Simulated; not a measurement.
## Bi started on an O site next to H started midway between two neighbours in bixbyite In2O3, 81 atoms, charge 0

All numbers below come from DFT, PBEsol, PAW, plane waves.

Command:

```sh
dft run in.yaml --threads 8 --pin off --max-ram 118750MiB --runs-dir r --events-out ev --progress --plain --backend cuda --devices 0, --max-vram 170GiB
```

The input less its lattice and atoms:

```yaml
crystal:
  symmetry: { detect: false }
kpoints:
  mp_grid: { grid: [1, 1, 1], shift: [0.25, 0.25, 0.25] }
hamiltonian:
  xc: pbesol
scf:
  occupations: { method: fermi_dirac, width: 0.01 }
relax:
  f_tol: 0.03
  max_steps: 80
  escape_saddle: false
  adjacent_minimum: "off"
output:
  forces: true
  eigenvalues: true
  populations: true
```

Start:

```xyz
81
Lattice="10.1614 0.0000 0.0000 0.0000 10.1614 0.0000 0.0000 0.0000 10.1614" Properties=species:S:1:pos:R:3 pbc="T T T"
In    2.5825    2.5707    2.5651
In    4.7137   10.1357    2.5178
In    0.3328   10.1491    7.6272
In    2.5417    4.7820    0.0033
In    7.6413    0.3186   10.1228
In    0.0251    2.5268    4.7440
In   10.1574    7.6292    0.3187
In    0.3396    5.0694    2.5672
In    2.5478    0.3712    5.0813
In    5.0574    2.5148    0.3605
In    5.4057    5.0596    2.5347
In    7.5758    5.4416    0.0077
In    2.5550    9.8005    0.0147
In    4.8377    2.2976    5.7978
In    5.4349    0.0115    7.6445
In    9.7714   10.1428    2.5480
In    7.5912    2.5339    2.5472
In    7.6050    4.7232    5.0648
In    2.5547    5.4495    5.0752
In    0.0032    7.6102    5.4333
In    0.0515    2.5388    9.8197
In    2.5267    7.6265    2.5831
In    5.0729    7.6339    4.7166
In    2.5580    2.5578    7.6080
In    4.7624    5.0678    7.6403
In    7.6119    7.6342    7.6541
In    2.5159    7.6186    7.6253
In    7.6198    7.6339    2.5403
In    7.6464    2.5229    7.6473
In    9.8057    5.0685    7.6029
In    7.6025    9.8255    5.1044
In    5.0838    7.6222    9.7814
O     3.9380    1.5886    3.8813
O     1.0723    1.5586    6.2856
O     3.8815    3.9677    1.5405
O     3.8924    6.1618    3.4871
O     6.2747    1.1024    1.5633
O     1.5720    3.8953    3.9526
O     3.4855    3.8860    6.1894
O     1.5488    6.2883    1.0946
O     1.1514    3.5075    1.1886
O     1.1572    1.0944    3.5033
O     3.5071    1.1798    1.1207
O     6.2177    6.6715    1.2187
O     3.9963    8.5645    1.1756
O     8.5576    8.9519    1.1137
O     6.6461    3.8886    1.1214
O     8.9573    1.1245    8.5644
O     6.6332    1.2225    6.2052
O     8.5967    1.2257    3.9638
O     3.8543    1.1083    6.6595
O     9.0498    3.5179    6.2560
O     9.0082    1.5525    1.1987
O     8.9629    3.9391    3.4969
O     8.9694    6.1855    1.5961
O     1.1248    8.5685    8.9716
O     1.2005    6.1965    6.6555
O     1.2038    3.9747    8.6117
O     1.1581    6.6570    3.8869
O     6.2807    9.0757    3.4944
O     1.1947    9.0486    1.5924
O     3.5057    8.9795    3.9409
O     1.6081    8.9714    6.1982
O     3.4972    6.2959    9.0410
O     3.9643    3.5046    8.9081
O     6.1783    1.5699    8.9623
O     1.5631    1.1745    9.0539
O     9.0631    6.6567    8.9495
O     8.9447    9.0419    6.6270
O     6.6512    8.9319    9.0198
O     6.1919    8.5896    6.2828
O     3.9757    6.6769    6.2927
O     9.0280    8.6045    3.8838
O     6.2644    6.1908    8.5947
O     6.3035    3.9735    6.6320
O     3.9014    9.0501    8.5926
O     8.5902    6.2409    6.2358
O     6.6746    6.2516    3.9592
O     8.5906    3.9068    9.0331
Bi    6.5037    3.7430    3.4617
H     5.6553    3.0566    4.6828
```

Steps:

| step | energy less the first (eV) | largest force component (eV/Å) |
| --- | --- | --- |
| start | 0.000 | 28.685 |
| 1 | -12.448 | 9.968 |
| 2 | -18.936 | 4.364 |
| 3 | -21.144 | 1.579 |
| 4 | -21.822 | 0.740 |
| 5 | -22.136 | 0.695 |
| 6 | -22.428 | 0.926 |
| 7 | -22.731 | 1.012 |
| 8 | -23.048 | 0.940 |
| 9 | -23.364 | 0.704 |
| 10 | -23.650 | 0.610 |
| 11 | -23.864 | 0.425 |
| 12 | -24.013 | 0.254 |
| 13 | -24.238 | 0.494 |
| 14 | -24.444 | 0.291 |
| 15 | -24.553 | 0.294 |
| 16 | -24.641 | 0.260 |
| 17 | -24.689 | 0.142 |
| 18 | -24.698 | 0.087 |
| 19 | -24.699 | 0.091 |
| 20 | -24.702 | 0.023 |
| 21 | -24.702 | 0.023 |

End:

```xyz
81
Lattice="10.1614 0.0000 0.0000 0.0000 10.1614 0.0000 0.0000 0.0000 10.1614" Properties=species:S:1:pos:R:3 pbc="T T T"
In    2.5545    2.4708    2.5342
In    4.7928   10.1049    2.5600
In    0.3924   10.0977    7.6675
In    2.4286    4.5739   10.0626
In    7.6815    0.3007    0.0119
In    0.0598    2.4850    4.7658
In    0.0360    7.5559    0.3816
In    0.3798    5.0156    2.5676
In    2.5685    0.3659    5.1352
In    5.1208    2.4548    0.3130
In    4.1097    6.1941    1.5055
In    7.6311    5.3621    0.0039
In    2.5936    9.7391    0.0233
In    5.0677    2.5184    5.4704
In    5.4961    0.0093    7.5755
In    9.8105   10.1146    2.5782
In    7.7114    2.4269    2.5269
In    7.8288    4.7266    5.2068
In    2.5613    5.3471    5.1510
In    0.0379    7.6186    5.5145
In   10.1467    2.4637    9.8221
In    2.2431    7.8707    2.9088
In    5.1024    7.6030    4.8065
In    2.5676    2.4313    7.6703
In    4.7838    5.0153    7.6671
In    7.7092    7.5916    7.6160
In    2.6036    7.5656    7.6690
In    7.6543    7.5481    2.5707
In    7.6695    2.4974    7.6228
In    9.8801    5.0567    7.6869
In    7.6506    9.7730    5.0819
In    5.2713    7.7494    9.6460
O     4.0501    1.5716    3.8592
O     1.1373    1.5042    6.3187
O     3.8305    3.9268    1.5029
O     3.7124    6.4274    3.5737
O     6.3251    1.0179    1.5619
O     1.6150    3.8285    3.9740
O     3.4659    3.8392    6.3553
O     1.7397    6.2337    1.2380
O     1.0823    3.4492    1.2055
O     1.2435    1.0553    3.5301
O     3.5668    1.1086    1.1365
O     6.2354    6.7211    1.1062
O     3.9712    8.4239    1.2374
O     8.6194    8.8931    1.1379
O     6.7694    3.6771    0.9474
O     8.9985    1.0666    8.5995
O     6.6898    1.2010    6.1523
O     8.6485    1.1504    3.9997
O     3.9238    1.0885    6.6579
O     9.1498    3.4606    6.3345
O     9.1008    1.4860    1.2198
O     8.9892    3.9118    3.5585
O     9.0012    6.1280    1.5907
O     1.1836    8.5124    9.0104
O     1.2719    6.1547    6.7301
O     1.1840    3.8346    8.5708
O     1.0096    6.5545    3.9897
O     6.3047    8.9524    3.5271
O     1.1883    9.0513    1.5768
O     3.5693    9.0434    4.0562
O     1.6402    8.9152    6.2385
O     3.6075    6.2277    9.2190
O     3.9877    3.4372    8.9776
O     6.2455    1.5217    8.9329
O     1.5995    1.1238    9.0963
O     9.0838    6.6094    9.0099
O     9.0069    9.0375    6.6652
O     6.7948    8.9970    8.9531
O     6.2485    8.5726    6.2996
O     4.0175    6.5848    6.3433
O     9.0811    8.5375    3.9094
O     6.3418    6.1736    8.5424
O     6.3303    3.9344    6.5792
O     3.9507    9.0471    8.5816
O     8.7101    6.2610    6.2787
O     6.7482    6.2658    4.1682
O     8.6307    3.8493    9.0264
Bi    5.7295    4.4804    3.0683
H     4.4038    4.1056    4.3690
```

The calculation finished and met its thresholds.

Time: 20 s of wall time on one NVIDIA GB200 with 8 processor threads, on a host shared with other runs; peak host memory 2 GiB.

Problem. How much energy did the relaxation gain, and which atom moved most?

Solution. 24.70 eV in 21 steps, from a start with small random displacements (neighbours that lie too close to an added atom are first pushed off); atom 11 (In) moved 2.01 Å, the median atom 0.10 Å (drift of the whole cell removed).

The one k point has no symmetry partners, which can distort the end along one axis.
